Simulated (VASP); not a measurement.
# BN: relaxation of the cell

BN, P1 (no. 1), 2 atoms in the cell. VdW-DF-cx; PAW potentials N, B (PBE set).

The cell is changed on purpose: volume scaled by 1.03.

What the run is for: cell; Relaxation passes: 3.

## Input

INCAR.step1:
```
SYSTEM = BN
GGA = CX
LUSE_VDW = .TRUE.
AGGAC = 0.0
ISMEAR = 0
SIGMA = 0.03
LWAVE = .FALSE.
LCHARG = .FALSE.
NSW = 80
PREC = Accurate
LASPH = .TRUE.
LREAL = .FALSE.
ALGO = Normal
EDIFF = 1E-6
NELM = 120
GGA_COMPAT = .FALSE.
IBRION = 2
ISIF = 3
EDIFFG = -0.002
NELMIN = 4
ENCUT = 840
EFERMI = MIDGAP
KPAR = 8
POTIM = 0.5
```

INCAR.step4, as INCAR.step1 but for:
```
- NSW = 80
- IBRION = 2
- ISIF = 3
- EDIFFG = -0.002
- NELMIN = 4
- POTIM = 0.5
+ ISIF = 2
```

KPOINTS:
```
Automatic mesh
0
Gamma
  13 13 9
  0 0 0
```

POSCAR.step1:
```
BN
1.0
    2.5328746273      0.0000000000      0.0000000000
   -1.2590552385      2.1977792847      0.0000000000
   -0.6369096944     -1.0988896423      3.0524680850
N B
1 1
Direct
    0.6685060000      0.3323850000      0.9849990000
    0.9796430000      0.9834990000      0.0018060000
```

Commands (each step's output is kept before the next begins):
```
cat potpaw_PBE.64/N/POTCAR potpaw_PBE.64/B/POTCAR > POTCAR
cp INCAR.step1 INCAR
cp POSCAR.step1 POSCAR
mpirun -np 8 vasp_std > vasp.out
cp CONTCAR POSCAR
mpirun -np 8 vasp_std > vasp.out
cp CONTCAR POSCAR
mpirun -np 8 vasp_std > vasp.out
cp CONTCAR POSCAR
cp INCAR.step4 INCAR
mpirun -np 8 vasp_std > vasp.out
```

## Result

- Volume (A^3): 17.712
- Pressure left (GPa): 0.02
- Ionic steps: 46
- SCF steps in all: 251

Ionic steps, some left out (each pass sets up its plane waves anew for its first cell):

| Pass | Energy (eV) | Largest force (eV/A) | Volume (A^3/atom) | Pressure (GPa) | SCF steps |
|---|---|---|---|---|---|
| 1 | -15.56883 | 2.5708 | 8.4961 | -3.77 | 13 |
| 1 | -15.67305 | 0.5356 | 8.4205 | -1.48 | 7 |
| 1 | -15.68284 | 0.3292 | 8.3747 | 1.73 | 6 |
| 1 | -15.68627 | 0.1219 | 8.4093 | 1.62 | 5 |
| 1 | -15.68754 | 0.1223 | 8.4778 | 0.23 | 5 |
| 1 | -15.68920 | 0.2179 | 8.5863 | -0.13 | 5 |
| 1 | -15.69093 | 0.1334 | 8.6640 | 0.31 | 6 |
| 1 | -15.69136 | 0.1595 | 8.7279 | 0.69 | 5 |
| 1 | -15.69224 | 0.0773 | 8.8029 | 0.16 | 5 |
| 1 | -15.69242 | 0.0163 | 8.8209 | -0.02 | 4 |
| 2 | -15.69308 | 0.0036 | 8.8494 | 0.01 | 4 |
| 2 | -15.69308 | 0.0042 | 8.8496 | 0.01 | 4 |
| 2 | -15.69308 | 0.0029 | 8.8502 | 0.01 | 4 |
| 2 | -15.69308 | 0.0020 | 8.8521 | 0.01 | 4 |
| 2 | -15.69308 | 0.0100 | 8.8559 | 0.01 | 4 |
| 2 | -15.69308 | 0.0040 | 8.8532 | 0.00 | 4 |
| 2 | -15.69308 | 0.0029 | 8.8526 | 0.00 | 4 |
| 2 | -15.69309 | 0.0024 | 8.8535 | 0.01 | 4 |
| 2 | -15.69309 | 0.0011 | 8.8560 | 0.02 | 4 |
| 3 | -15.69310 | 0.0011 | 8.8560 | 0.02 | 12 |

The volume after each pass is 8.8478, 8.8560, 8.8560 A^3/atom.

VASP 6.6.1 took 1599 s on 8 cores (AMD EPYC 7R43 (Zen 3)), a shared host.
